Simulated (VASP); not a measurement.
Input of a VASP 6.6.1 run:

The input INCAR:

```
SYSTEM = BeTe
PREC = Accurate
ENCUT = 520
EDIFF = 1E-7
ISMEAR = 0
SIGMA = 0.02
LREAL = .False.
LASPH = .True.
NELM = 100
ALGO = Normal
ISIF = 2
LWAVE = .False.
LCHARG = .True.
GGA = CA
LELF = .True.
LVHAR = .True.
NBANDS = 16
```

File KPOINTS:

```
regular mesh
0
Gamma
  8 6 8
  0 0 0
```

POSCAR

```
BeTe
1.0
    3.9540986422      0.0000000000      0.0000000000
    0.0000000000      5.5919399268      0.0000000000
    0.0000000000      0.0000000000      3.9144035180
Be Te
2 2
Direct
    0.0000000000     -0.0006764662      0.0000000000
    0.5000000000      0.4993235338      0.5000000000
    0.0000000000      0.2506764662      0.5000000000
    0.5000000000      0.7506764662      0.0000000000
```

Potentials or basis: VASP PAW LDA potentials, release 64 (Be, Te).

The run is started by

```sh
$ cat potpaw_LDA.64/Be/POTCAR potpaw_LDA.64/Te/POTCAR > POTCAR
$ mpirun -np 1 vasp_std > vasp.out
```

(1) Predict the pressure.

(2) What does it give for the band gap on the k mesh?

Answers

(1) -0.4 GPa.

(2) 1.73 eV.

Caveat: spin-orbit coupling is left out, which moves the levels of the heavy elements.

The LDA single point behind this (4 atoms in its input) needed 82 s (wall time) on one MPI rank of Intel Xeon Platinum 8488C (Sapphire Rapids). The host was shared with other jobs, which can slow a run.
